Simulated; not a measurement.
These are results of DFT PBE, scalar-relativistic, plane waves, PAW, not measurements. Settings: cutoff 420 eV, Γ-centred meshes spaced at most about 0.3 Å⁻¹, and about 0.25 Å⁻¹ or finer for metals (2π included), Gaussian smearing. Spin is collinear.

Temperature and zero-point effects are left out.

Task: Order these relaxed structures of V3MoS8 by energy, lowest first, with the energy over the lowest of them.
A. (opposed moments near 0.8 μB) Space group P3m1 (No. 156), trigonal, a = 3.182 Å, c = 28.022 Å. Around V on its first site lie 6 S at 2.36 Å; around V on its second site lie 6 S at 2.36 Å; Mo has 6 S at 2.41 Å; around S on its first site lie 3 V at 2.36 Å; 8 more sites not described.
B. (parallel moments up to 0.3 μB) Space group R-3m (No. 166), trigonal, a = 6.381 Å, c = 20.528 Å. V is surrounded by 6 S at 2.35–2.36 Å, 2 Mo at 3.19 Å and 4 V at 3.19 Å; Mo has 6 S at 2.41 Å and 6 V at 3.19 Å; S on a site of symmetry m has 2 V at 2.36 Å and 1 Mo at 2.41 Å; S on a site of symmetry 3m has 3 V at 2.35 Å.

Result: A (0 meV/atom), B (82 meV/atom). Counting S atoms around Mo and V (those within 1.25 times the shortest such distance or 1.15 times the sum of covalent radii): A has V 6, Mo 6; B has V 6, Mo 6. Both come from invented guesses. Shaken at random and relaxed again, A came back.

Weakly bound directions are ill-defined at this level, which has no dispersion term (P3m1, R-3m), and this can change margins and order among such cells. No Hubbard U is applied to the 3d shell of V. Another magnetic order may lie lower. Cells without such a test can be saddle points. Some types were kept out of the candidates beforehand, so the set may lack a known form.
